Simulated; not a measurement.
## BiSBr: ²⁰⁹Bi nuclear quadrupole resonance

Cell: a COD entry, ions relaxed with PBE at fixed cell.

Space group Pnma (No. 62); a = 8.0200, b = 4.0100, c = 9.7000 Å.

| site | Wyckoff | site symmetry | x | y | z |
| --- | --- | --- | --- | --- | --- |
| Bi | 4c | .m. | 0.1474 | 0.2500 | 0.8689 |
| S | 4c | .m. | 0.8313 | 0.2500 | 0.9434 |
| Br | 4c | .m. | 0.5097 | 0.2500 | 0.1711 |

One atom of each set is listed.

The numbers come from a DFT calculation (r2SCAN, plane waves and PAW, scalar-relativistic, 500 eV cutoff, Γ-centred 4×7×3 k-points, Fermi–Dirac smearing 0.02 eV).

²⁰⁹Bi: I = 9/2, Q = -516.0 mb (year-2017 value). Static lattice, zero field.

Question: The simulated lines lie at 27.1, 29.6, 42.2, 56.6, 57.6 MHz. What are |C_Q|, η and |V_zz| at Bi?

Answer: For I = 9/2 and η = 0 the lines are |C_Q|/24 times 1, 2, 3 and 4; η shifts the lowest up most. At large η the states mix, and weaker lines appear at sums of the main ones; lines under 5 % of the strongest are left out. Here |C_Q| = 351 MHz, η = 0.43 and |V_zz| = 28.2 × 10²¹ V/m². The calculation gives V_zz negative; the lines don't show the sign. The site has 4 S at 2.64–3.37 Å, 4 Br at 3.05–3.43 Å.

Spin–orbit coupling is left out, which by the program's warning shifts gradients at and beside heavy atoms such as Bi by some per cent, and by up to a factor of two. Newer work puts Q(²⁰⁹Bi) near −420 mb, which would lower these couplings by about a fifth.

Time and hardware: the run behind this (12 atoms in its input) took 84 s on one thread of Arm Neoverse V1. Launch command: `dft run input.yaml --threads 1 --pin off --max-ram 2560MiB --backend cpu --events-out ev --progress --plain --runs-dir out`. The host was shared, so the time is rough. The program was a development build.
